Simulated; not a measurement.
# In3GaP4 (quasi-random alloy, started on the GaP lattice) (P1): the gap up the ladder of methods

What gap does each level of theory give for In3GaP4 (quasi-random alloy, started on the GaP lattice) (P1), and in what time?

Calculated with an electronic-structure code; density functionals, hybrids and G0W0, plane waves, PAW.

## 1. The starting structure

The cell holds 32 atoms: 4 Ga, 12 In and 16 P. Cell: a = 9.898 Å, b = 9.901 Å, c = 9.893 Å, α = 109.5°, β = 109.5°, γ = 109.5°. It derives from GaP.

The structure was relaxed with LDA. The runs that relaxed it are not among those shown.

The logs state that the PAW files were generated under PBE.

## 2. LDA on the 4×4×4 mesh

Levels along a band path and on the mesh show where this functional puts the band edges.

This step: DFT, LDA, plane waves, PAW; PAW set soft_1.

Contents of input.yaml:

```yaml
crystal:
  lattice:
    - [-5.7157121612, 5.7140922136, -5.7139769066]
    - [5.7178539244, 5.7163387378, 5.7140816675]
    - [5.711604252, -5.7141969746, -5.7099737583]
  atoms:
    - { symbol: Ga, position: [0.0062582517, -0.0003823884, 0.0016117875] }
    - { symbol: In, position: [0.2475403438, 0.4953283448, 0.2481176201] }
    - { symbol: In, position: [0.4929126928, 0.000278822, 0.4976177108] }
    - { symbol: In, position: [0.7525043731, 0.5043407252, 0.7522468795] }
    - { symbol: In, position: [0.7479048634, 0.250284468, 0.002687382] }
    - { symbol: Ga, position: [0.003311381, 0.7549416295, 0.2519465696] }
    - { symbol: In, position: [0.2479393655, 0.2415198763, 0.4932449736] }
    - { symbol: In, position: [0.502567693, 0.7549629145, 0.7528044638] }
    - { symbol: In, position: [0.5029766704, 0.4956848791, 0.0026936083] }
    - { symbol: In, position: [0.7523112979, 3.76354e-05, 0.2476788518] }
    - { symbol: In, position: [-0.0029323939, 0.5046572959, 0.4975152807] }
    - { symbol: Ga, position: [0.2482104195, 0.0010981268, 0.7513773114] }
    - { symbol: In, position: [0.2475792773, 0.7584430804, 0.0017628793] }
    - { symbol: Ga, position: [0.4933126664, 0.2462380991, 0.2433495724] }
    - { symbol: In, position: [0.7567191984, 0.7499276295, 0.5020821903] }
    - { symbol: In, position: [0.0018797101, 0.2446165591, 0.7523243495] }
    - { symbol: P, position: [-0.0039160638, 0.2332823883, 0.0012690796] }
    - { symbol: P, position: [0.2359561343, 0.7466539672, 0.2475485649] }
    - { symbol: P, position: [0.5020550809, 0.2529524427, 0.4868708618] }
    - { symbol: P, position: [0.7654942484, 0.7659755174, 0.7639293925] }
    - { symbol: P, position: [0.766412, 0.5138832461, 0.0149491279] }
    - { symbol: P, position: [-0.0003369448, -0.0134041344, 0.2344146748] }
    - { symbol: P, position: [0.249145149, 0.4976663634, 0.5016944402] }
    - { symbol: P, position: [0.4861182857, 0.0030794814, 0.7509962295] }
    - { symbol: P, position: [0.4962303245, 0.7465196771, 0.0008750375] }
    - { symbol: P, position: [0.735092155, 0.2495848565, 0.2508015181] }
    - { symbol: P, position: [0.0155323151, 0.7666986861, 0.5005050681] }
    - { symbol: P, position: [0.2524547882, 0.2373606976, 0.7479777903] }
    - { symbol: P, position: [0.248961929, 0.0128111206, -0.0027432746] }
    - { symbol: P, position: [0.501981267, 0.4893957745, 0.2538480714] }
    - { symbol: P, position: [0.745623335, -0.003204164, 0.4975830927] }
    - { symbol: P, position: [0.0022001861, 0.4987663822, 0.7504188948] }
kpoints:
  mp_grid: { grid: [4, 4, 4] }
  band_path:
    path:
      - [[0.0, 0.0, 0.0], [0.5, 0.0, 0.0]]
      - [[0.0, 0.5, 0.0], [0.0, 0.0, 0.0], [0.0, 0.0, 0.5]]
      - [[0.5, 0.5, 0.5], [0.0, 0.0, 0.0]]
    npoints: 6
hamiltonian:
  xc: lda
  pseudopotentials: { kind: paw, paw: { folder: soft_1 }, xc_functional: pbe }
scf:
  occupations: { method: fermi_dirac, width: 0.02 }
  n_extra_bands: 14
output:
  eigenvalues: true
```

The run is started by

```
$ dft run input.yaml --threads 32 --pin off --max-ram 82944MiB --backend cuda --events-out ev --progress --plain --runs-dir out --devices 1 --max-vram 78GiB
```

Numbers of over 12 decimals in the logs are rounded to 6 here.

The program printed:

```text
scf.n_extra_bands = 14 over 144 filled bands (N_el = 288.0): the run solves 158 bands
GPUs: using 1 of 1 available (devices: 1).
Engine: dft, aarch64-unknown-linux-gnu
Pseudopotentials: kind: paw
Pseudopotential: Ga, paw, valence charge 13, recommended cutoff 420 eV (normal), soft_1/Ga.paw
Pseudopotential: In, paw, valence charge 13, recommended cutoff 420 eV (normal), soft_1/In.paw
Pseudopotential: P, paw, valence charge 5, recommended cutoff 420 eV (normal), soft_1/P.paw
Functional definition: SPW92
  exchange = slater_x
  correlation = pw_c
concurrent solve slots: 18 of 32 are kept, ahead of what memory takes: no pass of the eigensolver takes more rounds on 18
device memory: the entry about to start is reckoned to put 25.0 GiB on a device that reports 157.9 GiB free (of which the cap on the GPU budget leaves the run 78.0 GiB)
GPU FFT provider: cuFFT
GPU libraries: cuBLAS 13.8.1, cuFFT 12.4.0, cuSOLVER 12.3.2
GPU matrix products: emulated (plane waves: as basis.precision tells), large ones in fixed point in workspaces of 1.00 GiB
Crystal: 32 atoms, lattice volume = 746.233 Å³
Basis set: ecut = 420 eV, 14627 PW (Γ)
Bands: 158, of which v1, the nominal top of the filled ones, is band 144 counted from 1 (143 counted from 0)
Symmetry: 1 space group operations
Space group: P1 (ITA 1), of the structure as read, at distance tolerance 9.1e-5 Å
k-points: 36 of 64 (time reversal used)
Non-local potential: Ga, projectors of the file, l = 0: 2, l = 1: 2, l = 2: 3, l = 3: 1
Non-local potential: In, projectors of the file, l = 0: 2, l = 1: 2, l = 2: 2, l = 3: 1
Non-local potential: P, projectors of the file, l = 0: 2, l = 1: 2, l = 2: 1
PAW form: soft (Blöchl's): semilocal exchange-correlation on the pseudo side does not see the compensation charge
PAW frozen core: Ga, regenerated for the run's functional, and the local potential with it (the file was generated under x = pbe(κ = 0.804, μ = 0.219515), c = pbe(β = 0.066725))
PAW frozen core: In, regenerated for the run's functional, and the local potential with it (the file was generated under x = pbe(κ = 0.804, μ = 0.219515), c = pbe(β = 0.066725))
PAW frozen core: P, regenerated for the run's functional, and the local potential with it (the file was generated under x = pbe(κ = 0.804, μ = 0.219515), c = pbe(β = 0.066725))
PAW one-centre angular grid: Ga, 590 points (default); XC on 64 Gauss nodes
PAW one-centre angular grid: In, 590 points (default); XC on 64 Gauss nodes
PAW one-centre angular grid: P, 110 points (default); XC on 64 Gauss nodes
Initial density: superposition of atomic densities (chi_scale 0.1, normalization cell, long waves kept (reshape's long-wave potential 0.03 eV rms))
Initial wavefunctions: pseudopotential atomic-orbital guess
GPU buffer pool allocated for 373248 grid points (all kernels)
GPU transforms: local potential and band sums: pruned to the plane-wave sphere, on 72×72×72
Functional: x = slater, c = lda
SCF iter   1: F=—  HF=-91941.823125 eV  |F-HF|=—  |Δ(HF+E_count)|=         —  Δρ=3.58e-2  dr2=1.24e1  ethr=3.10e-3  ⟨swp⟩=8.7  Hψ=28090  notcnv=0
preconditioner: auto → Resta (q_TF=auto, 2.328 Å⁻¹)  ε∞=4.5  [insulator: Δε(μ)=1.087 eV  Ē_g=12.331 eV  σ=0.020 eV  W_gap=1.00  n_scr=140 (ndim 8)  ℏωp=23.1 eV  f_vac=0.000  D(μ)=0.00/eV (n_scr^D=0)  ε∞_Penn≈4.5]
SCF iter   2: F=—  HF=-91938.620210 eV  |F-HF|=—  |Δ(HF+E_count)|=    3.20e0  Δρ=1.95e-2  dr2=2.71e0  ethr=3.10e-3  ⟨swp⟩=2.6  Hψ=8947  notcnv=0  defer=275
SCF iter   3: F=—  HF=-91938.014556 eV  |F-HF|=—  |Δ(HF+E_count)|=   6.06e-1  Δρ=4.69e-3  dr2=1.94e-1  ethr=9.41e-4  ⟨swp⟩=3.0  Hψ=10973  notcnv=0  defer=275
SCF iter   4: F=—  HF=-91937.950299 eV  |F-HF|=—  |Δ(HF+E_count)|=   6.43e-2  Δρ=2.30e-3  dr2=4.09e-2  ethr=6.72e-5  ⟨swp⟩=3.4  Hψ=11007  notcnv=0  defer=275
SCF iter   5: F=—  HF=-91937.930922 eV  |F-HF|=—  |Δ(HF+E_count)|=   1.94e-2  Δρ=7.85e-4  dr2=5.29e-3  ethr=1.42e-5  ⟨swp⟩=2.2  Hψ=10835  notcnv=0  defer=275
SCF iter   6: F=—  HF=-91937.929336 eV  |F-HF|=—  |Δ(HF+E_count)|=   1.59e-3  Δρ=2.71e-4  dr2=4.44e-4  ethr=1.84e-6  ⟨swp⟩=2.1  Hψ=10571  notcnv=0  defer=275
SCF iter   7: F=—  HF=-91937.930415 eV  |F-HF|=—  |Δ(HF+E_count)|=   1.08e-3  Δρ=3.37e-5  dr2=1.49e-5  ethr=1.54e-7  ⟨swp⟩=3.0  Hψ=10629  notcnv=0  defer=275
SCF iter   8: F=—  HF=-91937.930538 eV  |F-HF|=—  |Δ(HF+E_count)|=   1.24e-4  Δρ=1.19e-5  dr2=1.94e-6  ethr=5.18e-9  ⟨swp⟩=2.9  Hψ=11505  notcnv=0  defer=275
SCF iter   9: F=—  HF=-91937.930539 eV  |F-HF|=—  |Δ(HF+E_count)|=   3.66e-7  Δρ=4.41e-6  dr2=1.12e-7  ethr=6.73e-10  ⟨swp⟩=2.4  Hψ=10621  notcnv=0  defer=275
SCF iter  10: F=-91937.930539 eV  HF=-91937.930539 eV  |F-HF|=3.37e-8  |Δ(HF+E_count)|=   6.40e-8  Δρ=1.62e-6  dr2=2.09e-8  ethr=3.47e-11  ⟨swp⟩=13.1  Hψ=24179  notcnv=0
SCF 1 converged in 10 iterations: F = -91937.930539 eV  dr2 = 2.09e-8
[...]
device memory: the entry about to start is reckoned to put 28.6 GiB on a device that reports 157.9 GiB free (of which the cap on the GPU budget leaves the run 78.0 GiB)
NSCF: frozen V_eff on 27 k-points
SCF converged after 10 iterations
Free energy (F): -91937.930539 eV
Harris-Foulkes:  -91937.930539 eV  (|F-HF|=3.37e-8)
Internal energy: -91937.930539 eV  (E = F + TS)
E sigma→0 (E₀):  -91937.930539 eV
Fermi energy:    7.536686 eV
--- Per-component energies (eV) ---
  E_band       = -856.996101
  E_kinetic    = 4198.907770
  E_local      = -22639.797492  (includes V_loc(G=0)·N_el)
  E_nonlocal   = 4137.826879
  E_hartree    = 10435.913990
  E_xc         = -3113.401306
  E_vxc        = -2295.557284  (∫ρ·V_xc dr)
  E_paw        = -64971.235571  (= ΣΔE_a)
  E_vpaw       = -5130.203203  (= ΣTr[D̂ρ^β])
  E_aug_tail   = 0.000149  (compensation charges beyond the density's cutoff)
  E_ewald      = -19998.350924
  E_core_change = 12.205966  (= ΣΔE_core)
  E_smearing   = -0.000000  (= −TS)
  E_closure    = 0.000000  (closes the sum)
  Σ components = -91937.930539   (vs F -91937.930539, Δ=0.00e0)
--- Band table (eV; the first three rows and the last of 36) ---
[... rows of the band table ...]
```

Wall time 5.1 s (1 × NVIDIA GB200 (shared by 2 runs) with 32 threads of Arm Neoverse V2, shared host); peak memory 1.5 GiB; 49 s of CPU time.

This step gave:

- filled bands: 144
- gap: 0.7794 eV
- valence top at: Γ
- conduction bottom at: Γ
- least direct gap: 0.7794 eV

Over mesh and path the gap is 0.779 eV, in a supercell, where edges may be folded.

## 3. LDA+SOC on the 4×4×4 mesh

This run has two-component orbitals with spin-orbit coupling.

This step: DFT, LDA with spin-orbit coupling, plane waves, PAW; PAW set soft_1.

Edit input.yaml of step 2 so:

```diff
@@ -42,12 +42,17 @@
     path:
-      - [[0.0, 0.0, 0.0], [0.5, 0.0, 0.0]]
-      - [[0.0, 0.5, 0.0], [0.0, 0.0, 0.0], [0.0, 0.0, 0.5]]
-      - [[0.5, 0.5, 0.5], [0.0, 0.0, 0.0]]
-    npoints: 6
+      - [0.0, 0.0, 0.0]
+      - [0.5, 0.0, 0.0]
+      - [0.0, 0.5, 0.0]
+      - [0.0, 0.0, 0.5]
+      - [0.5, 0.5, 0.5]
+    npoints: 1
 hamiltonian:
   xc: lda
-  pseudopotentials: { kind: paw, paw: { folder: soft_1 }, xc_functional: pbe }
+  pseudopotentials: { kind: paw_fr, paw: { folder: soft_1 }, xc_functional: pbe }
 scf:
   occupations: { method: fermi_dirac, width: 0.02 }
-  n_extra_bands: 14
+  n_extra_bands: 28
+magnetization:
+  noncollinear: true
+  spin_orbit: true
 output:
```

The program printed:

```text
[...]
GPUs: using 1 of 1 available (devices: 1).
[...]
non-collinear run that drives no moment, with spin-orbit: no starting moment large enough to seed its density (crystal.atoms[].spin), no starting occupations that ask for one, no magnetisation constraint and no magnetic field, so the semilocal B_xc is pinned to zero
[...]
GPU FFT provider: cuFFT
GPU libraries: cuBLAS 13.8.1, cuFFT 12.4.0, cuSOLVER 12.3.2
[...]
Crystal: 32 atoms, lattice volume = 746.233 Å³
Basis set: ecut = 420 eV, 14627 PW (Γ)
Bands: 316, of which v1, the nominal top of the filled ones, is band 288 counted from 1 (287 counted from 0)
Symmetry: 1 space group operations + 1 with time reversal
[...]
k-points: 36 of 64 (time reversal used)
Projection manifold: j_resolved (fully-relativistic pseudo-atomic orbitals)
[...]
site 1: m = (+0.0000, +0.0000, +0.0000) μB, |m| = 0.0000 μB  (R = 1.03 Å)
  site 2: m = (+0.0000, +0.0000, +0.0000) μB, |m| = 0.0000 μB  (R = 1.04 Å)
  site 3: m = (+0.0000, +0.0000, +0.0000) μB, |m| = 0.0000 μB  (R = 1.03 Å)
  site 4: m = (+0.0000, +0.0000, +0.0000) μB, |m| = 0.0000 μB  (R = 1.03 Å)
  site 5: m = (+0.0000, +0.0000, +0.0000) μB, |m| = 0.0000 μB  (R = 0.97 Å)
  site 6: m = (+0.0000, +0.0000, +0.0000) μB, |m| = 0.0000 μB  (R = 1.03 Å)
  site 7: m = (+0.0000, +0.0000, +0.0000) μB, |m| = 0.0000 μB  (R = 1.03 Å)
[...]
site 28: m = (+0.0000, +0.0000, +0.0000) μB, |m| = 0.0000 μB  (R = 0.98 Å)
  site 29: m = (+0.0000, +0.0000, +0.0000) μB, |m| = 0.0000 μB  (R = 0.97 Å)
  site 30: m = (+0.0000, +0.0000, +0.0000) μB, |m| = 0.0000 μB  (R = 1.03 Å)
  site 31: m = (+0.0000, +0.0000, +0.0000) μB, |m| = 0.0000 μB  (R = 1.03 Å)
Free energy (F): -91960.396200 eV
[...]
Internal energy: -91960.396200 eV  (E = F + TS)
E sigma→0 (E₀):  -91960.396200 eV
Fermi energy:    7.546858 eV
[...]
--- Band table (eV; the first three rows and the last of 36) ---
[... rows of the band table ...]
[key lines of the parts left out:]
SCF converged after 10 iterations
Magnetization: |M| = 0.0000 μB,  M = (+0.0000, +0.0000, +0.0000) μB
```

Elapsed: 9.4 s, on 1 × NVIDIA GB200 (shared by 2 runs) with 32 threads; peak memory 3 GiB; 2.1 min of CPU time.

Numbers from this step:

```yaml
gap: 0.7555 eV
valence_top_at: Γ
conduction_bottom_at: Γ
least_direct_gap: 0.7555 eV
```

Over mesh and listed points the gap is 0.756 eV, in a supercell, where edges may be folded. LDA+SOC against LDA: 0.756 − 0.779 = −0.023 eV, with the same mesh, set of files (read in its fully relativistic form for the spin-orbit run) and cutoff, and both edges at the same k points. The spin-orbit run sees mesh and listed points alone, so its gap is an upper bound: the coupling can move an edge off these points, the more so as this crystal has no centre of inversion, and the change over the zone, its sign included where it is small, is not known.

## 4. HSE06 on the 2×2×2 mesh

HSE06 mixes in a quarter of exact exchange at short range.

This step: DFT, HSE06, plane waves, PAW; PAW set soft_1.

Edit input.yaml of step 3 so:

```diff
@@ -39,3 +39,3 @@
 kpoints:
-  mp_grid: { grid: [4, 4, 4] }
+  mp_grid: { grid: [2, 2, 2] }
   band_path:
@@ -49,10 +49,7 @@
 hamiltonian:
-  xc: lda
-  pseudopotentials: { kind: paw_fr, paw: { folder: soft_1 }, xc_functional: pbe }
+  xc: hse06
+  pseudopotentials: { kind: paw, paw: { folder: soft_1 } }
 scf:
-  occupations: { method: fermi_dirac, width: 0.02 }
-  n_extra_bands: 28
-magnetization:
-  noncollinear: true
-  spin_orbit: true
+  occupations: { method: fixed }
+  n_extra_bands: 14
 output:
```

The program printed:

```text
[...]
GPUs: using 1 of 1 available (devices: 1).
[...]
davidson cushion auto → on  (no smearing: the cushion is to keep the highest requested band from converging to the state above it; pin scf.eigensolver.cushion to override)
[...]
GPU FFT provider: cuFFT
GPU libraries: cuBLAS 13.8.1, cuFFT 12.4.0, cuSOLVER 12.3.2
[...]
Crystal: 32 atoms, lattice volume = 746.233 Å³
Basis set: ecut = 420 eV, 14627 PW (Γ)
[...]
Stability not checked: this state was not tested for a lower state beside it, because the functional holds exact exchange (a hybrid, or Hartree-Fock), whose exchange loop this test does not read (fock_operator; see scf.lower_state_search)
Free energy (F): -94464.644153 eV
Frozen-core exchange: fock
[...]
Internal energy: -94464.644153 eV  (E = F + TS)
E sigma→0 (E₀):  -94464.644153 eV
Fermi energy:    6.972186 eV
[...]
--- Band table (eV; the first three rows and the last of 8) ---
[... rows of the band table ...]
```

Wall time 23 s (1 × NVIDIA GB200 (shared by 2 runs) with 32 threads); peak memory 3.1 GiB; 5.2 min of CPU time.

Numbers from this step:

* gap: 1.835 eV
* valence top at: Γ
* conduction bottom at: Γ
* least direct gap: 1.835 eV
* exact-exchange fraction: 0.25

Over mesh and listed points the gap is 1.835 eV, in a supercell, where edges may be folded. HSE06 against LDA: 1.835 − 0.779 = +1.056 eV. The runs also differ in mesh (4×4×4 and 2×2×2), so how much of this comes from the functional alone is not known.

(Part 1 of 2 ends here.)

[Paths, hosts, dates, memory and timing lines, banners, echoed tables and standing remarks are left out of the program output.]

[Logs are printed without paths, hosts, clocks, repeated set-up lines and the standing remarks that a program may print on its own settings, such as how far it seeks lower states.]

[Runs of the session that timed out or met a known fault of the program may be left out.]

[Cells called generated may have been cut or substituted from an entry of the Crystallography Open Database or the Materials Project.]

[Hosts, paths, dates, database ids (printed as entryN), source tags and the programs' standing remarks are cut or masked in the printed files.]

[Where an RPA ε∞ is given, it is that of the G0W0 mesh and is not shown converged in it. Names of k-points follow the symmetry that the program found, which can be lower than the space group named. Band edges on a path are those of the sampled points; other points can move an edge, and change direct to indirect where valleys lie close.]

[Hybrid gaps are those of their k-mesh and are not shown converged in it.]
